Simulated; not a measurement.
LiZn: from a trial structure to a relaxed crystal

Method: DFT PBE, scalar-relativistic, plane waves, PAW. Cutoff 420 eV, Γ-centred k mesh, Gaussian smearing, no spin polarisation in the final step.

LiZn was placed on the zinc blende structure type (F-43m, No. 216), with Li in place of Zn, Zn in place of S, at a guessed volume.

```yaml
crystal:
  lattice:
    - [0.00000, 2.51600, 2.51600]
    - [2.51600, 0.00000, 2.51600]
    - [2.51600, 2.51600, 0.00000]
  atoms:
    - { symbol: Li, position: [0.00000, 0.00000, 0.00000] }
    - { symbol: Zn, position: [0.75000, 0.75000, 0.75000] }
```

Steps on the 6×6×6 mesh (2 atoms). 8 of 8 steps are shown, and the free energy counts from the last. Trial steps that were taken back and renewals of the plane-wave basis can be among the rows.

```
step  ΔF (meV/atom) V (Å³/atom) P (GPa)
   1          297.9        15.93    14.95
   2          148.9        18.01     8.59
   3           51.0        20.66     3.72
   4           19.5        23.25     0.31
   5            8.4        23.25     1.33
   6            1.8        24.42     0.55
   7            0.3        25.34     0.06
   8            0.0        25.34     0.05
```

A final relaxation ran on a 16×16×16 mesh. The relaxed crystal, F-43m (No. 216):

Space group F-43m (No. 216). a = 5.879 Å, b = 5.879 Å, c = 5.879 Å, α = 90.00°, β = 90.00°, γ = 90.00°
```tsv
atom	site	symmetry	x	y	z
Li	4a	-43m	0.0000	0.0000	0.0000
Zn	4c	-43m	0.2500	0.2500	0.2500
```

* Volume per atom: 25.39 Å³
* Density: 2.36 g/cm³
* Energy over the elements: 0.47 eV/atom
* Gap on the 16×16×16 mesh: 0 eV (a metal)

Formation energies are uncorrected and refer to the elements' standard structures at the same level.

The final run used a 16×16×16 mesh on its 2-atom cell and 0.10 eV smearing. For metals, differences of a few meV/atom aren't resolved.

A structure relaxed within its symmetry needn't be a true minimum.

Cost: 3 runs of about 0.74 core-minutes in all, on Arm Neoverse V1 (shared hosts).